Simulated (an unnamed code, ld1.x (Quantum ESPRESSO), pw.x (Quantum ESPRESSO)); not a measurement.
**From atom to crystal: RRKJ potential for Ru (Z = 44)**

| Quantity | Value |
| --- | --- |
| Element | ruthenium |
| Generator | ld1.x (Quantum ESPRESSO) 7.5 |
| Type | norm-conserving RRKJ (Kleinman–Bylander form) |
| Functional | PBE |
| Relativity | scalar-relativistic |
| Frozen core | [Kr] |
| Valence charge | 8 |
| Reference configuration | 4d7 5s1 5p0 |
| Partial waves | 5s (bound): rc 3.00 bohr; 4d (bound): rc 1.20 bohr; 5p (bound, empty): rc 3.40 bohr |
| Local potential | the p channel |
| Core correction | Bessel-smoothed model core inside 0.90 bohr |
| rho0 | 0.001 |

Crystal test: sc Ru in pw.x 7.5, no spin, 13³ k-points, Fermi–Dirac smearing 0.01 Ry, cutoffs 170/680 Ry. The reference is all-electron LAPW (unnamed code) with the same functional, mesh and smearing; V0 and B0 come from Birch–Murnaghan fits to the pressures at five volumes. Errors are pseudo minus all-electron; Δ is the rms difference of the E(V) curves that follow from these fits, minima aligned, over ±6 % about the mean V0. Mesh and smearing are coarse, so the numbers serve the comparison and aren't converged zero-temperature values; the lattice is a test structure that the element need not adopt.

All-electron: a0 = 2.513 Å (V0 = 15.88 Å³/atom), B0 = 217.0 GPa.

How far does the potential miss the all-electron equation of state?

mean pressure error (GPa): +37.18. The pressure does not cross zero within the volumes sampled, so no fit is given. The largest radius (3.40 bohr) exceeds half the bond length (2.37 bohr), so the spheres overlap, which is one possible source of error among others. This is a poor potential for the solid. Atomic configuration tests: 1 of 7 tests not solved or not reliable.

```
V (Å³/atom)  P all-electron (GPa)  P pseudo (GPa)
     15.074                 12.76           58.29
     15.470                  5.99           46.80
     15.867                  0.13           36.80
     16.264                 -4.94           28.10
     16.660                 -9.32           20.52
```

At the middle volume, how do free energy and pressure move when the wave cutoff is lowered (ecutrho kept at four times it)?

| cutoff (Ry) | shift of F (meV/atom) | shift of P (GPa) |
| --- | --- | --- |
| 76 | +236.7 | -3.37 |
| 102 | +54.5 | -2.88 |
| 136 | +2.3 | +0.13 |

The run at the middle volume (84 k-points, 7 iterations) took about 28 s on one core of a shared host (Neoverse-V1, 32 threads, 247 GiB, load 16).
